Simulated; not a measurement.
Theory: DFT PBE, scalar-relativistic, plane waves, PAW. Cutoff 420 eV, Γ-centred meshes of about 0.25 Å⁻¹ or finer for metals and 0.3 Å⁻¹ for insulators (2π included), Gaussian smearing. No spin polarisation.

Temperature and zero-point effects are left out.

Two relaxed structures of HfTe₆Mo:

A.

```yaml
crystal:
  lattice:
    - [6.67043, 0.00000, 0.00000]
    - [-3.33522, 5.77676, 0.00000]
    - [0.00000, 0.00000, 6.19333]
  atoms:
    - { symbol: Hf, position: [0.00000, 0.00000, 0.00000] }
    - { symbol: Te, position: [0.34927, 0.00000, 0.26446] }
    - { symbol: Te, position: [0.00000, 0.65073, 0.73554] }
    - { symbol: Te, position: [0.34927, 0.34927, 0.73554] }
    - { symbol: Te, position: [0.00000, 0.34927, 0.26446] }
    - { symbol: Te, position: [0.65073, 0.65073, 0.26446] }
    - { symbol: Te, position: [0.65073, 0.00000, 0.73554] }
    - { symbol: Mo, position: [0.00000, 0.00000, 0.50000] }
```

B.

```yaml
crystal:
  lattice:
    - [3.72662, 0.00000, 0.00000]
    - [-1.86331, 3.22735, 0.00000]
    - [0.00000, 0.00000, 20.44496]
  atoms:
    - { symbol: Hf, position: [0.00000, 0.00000, 0.99934] }
    - { symbol: Te, position: [0.00000, 0.00000, 0.62807] }
    - { symbol: Te, position: [0.33333, 0.66667, 0.73153] }
    - { symbol: Te, position: [0.66667, 0.33333, 0.90688] }
    - { symbol: Te, position: [0.33333, 0.66667, 0.09125] }
    - { symbol: Te, position: [0.66667, 0.33333, 0.27279] }
    - { symbol: Te, position: [0.66667, 0.33333, 0.44388] }
    - { symbol: Mo, position: [0.00000, 0.00000, 0.35826] }
```

Question: Which would you expect to be lower, and how large is the difference?

Answer: B is lower, by 59 meV/atom. A has space group P-31m (No. 162), 29.8 Å³/atom and no gap on its mesh; B has space group P3m1 (No. 156), 30.7 Å³/atom and no gap. B holds Te–Te nets (shortest 3.02 Å); in A the shortest Te–Te distance is 3.54 Å. In A, Hf has 6 Te at 2.85 Å and 2 Mo at 3.10 Å; Te is surrounded by 1 Mo at 2.75 Å and 1 Hf at 2.85 Å; around Mo lie 6 Te at 2.75 Å and 2 Hf at 3.10 Å. In B, Hf is surrounded by 6 Te at 2.86 Å; Te on its first site has 3 Te at 3.02 Å; Mo is surrounded by 6 Te at 2.77 Å; 5 more sites not described. Both come from trial cells of a structure search.

Weakly bound directions are ill-defined at this level, which has no dispersion term (P-31m, P3m1), and this can change margins and order among such cells. These runs have no spin–orbit coupling, which can matter for Hf and Te. Trial moments fell under 0.15 μB along the way in P-31m and P3m1; another start might hold them. Cells relaxed within their symmetry can be saddle points.

Wall time of the runs with 8 atoms in the input, where recorded: PBE single point (2 runs), 42 to 57 s each; PBE cell relaxation (2 runs), 3.2 to 8.8 min each. They ran on one thread of Intel Xeon Platinum 8259CL (Skylake/Cascade Lake). Launch command: `dft run input.yaml --threads 1 --pin off --max-ram 2560MiB --backend cpu --events-out ev --progress --plain --runs-dir out`. The times give a sense of scale, and aren't a controlled comparison. The hosts were shared, so the times are rough. The program was a development build.
